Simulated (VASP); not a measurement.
From an unnamed-code input to VASP: BeTe (strained wurtzite)

Unnamed-code input

```yaml
crystal:
  lattice:
    - [3.9467451317, 0.0, 0.0]
    - [-1.9733725659, 3.4179815463, 0.0]
    - [0.0, 0.0, 6.6014819037]
  atoms:
    - { symbol: Be, position: [0.3333333333, 0.6666666667, 0.0014561872] }
    - { symbol: Be, position: [0.6666666667, 0.3333333333, 0.5014561872] }
    - { symbol: Te, position: [0.3333333333, 0.6666666667, 0.3735438128] }
    - { symbol: Te, position: [0.6666666667, 0.3333333333, 0.8735438128] }
kpoints:
  mp_grid: { grid: [12, 12, 4] }
  band_path:
    path:
      - [0.0, 0.0, 0.0]
      - [0.5, 0.0, 0.0]
      - [0.3333333333, 0.3333333333, 0.0]
      - [0.0, 0.0, 0.5]
      - [0.5, 0.0, 0.5]
      - [0.3333333333, 0.3333333333, 0.5]
    npoints: 1
hamiltonian:
  xc: pbe
scf:
  occupations: { method: fermi_dirac, width: 0.02 }
  n_extra_bands: 5
output:
  forces: true
  stress: true
  eigenvalues: true
```

**Question.** Write VASP inputs for this cell and level of theory.

**Answer.** 

INCAR

```
ISMEAR = -1
NBANDS = 16
ENCUT = 520
EDIFF = 1E-7
LASPH = .TRUE.
LWAVE = .FALSE.
LREAL = .FALSE.
GGA = PE
SIGMA = 0.02
IBRION = -1
NSW = 0
NELM = 120
LCHARG = .FALSE.
PREC = Accurate
ISIF = 2
```

KPOINTS

```
KPOINTS created by Atomic Simulation Environment
0
Gamma
12 12 4
0 0 0
```

KPOINTS_OPT

```
special points
6
Reciprocal
0.0000000000 0.0000000000 0.0000000000 1
0.5000000000 0.0000000000 0.0000000000 1
0.3333333333 0.3333333333 0.0000000000 1
0.0000000000 0.0000000000 0.5000000000 1
0.5000000000 0.0000000000 0.5000000000 1
0.3333333333 0.3333333333 0.5000000000 1
```

POSCAR

```
Be Te
 1.0000000000000000
     3.9467451316914786    0.0000000000288675    0.0000000000000000
    -1.9733725658707393    3.4179815462929461    0.0000000000000000
     0.0000000000000000    0.0000000000000000    6.6014819036999999
 Be  Te
   2   2
Cartesian
 -0.0000000000166667  2.2786543642049200  0.0096129933037960
  1.9733725658374057  1.1393271821168938  3.3103539451537962
 -0.0000000000166667  2.2786543642049200  2.4659427205837039
  1.9733725658374057  1.1393271821168938  5.7666836724337047
```

VASP ran with the recommended PBE PAW datasets (16 valence electrons in the cell). Other inputs would serve too.

|  | unnamed code | VASP |
| --- | --- | --- |
| gap between bands v and c | 2.23 eV | 2.22 eV |
| least direct gap | 2.87 eV | 2.85 eV |
| pressure | 1.1 GPa | 1.3 GPa |

The two codes use different PAW datasets and cutoffs. VASP's cell holds 16 valence electrons and the unnamed code's 36. The unnamed code's stress includes a Pulay correction; VASP's doesn't.

Time and hardware: the PBE single point behind this (4 atoms in its input) took 82 s on one MPI rank of Intel Xeon Platinum 8488C. Launch command: `mpirun -np 1 vasp_std`. The host was shared with other jobs.
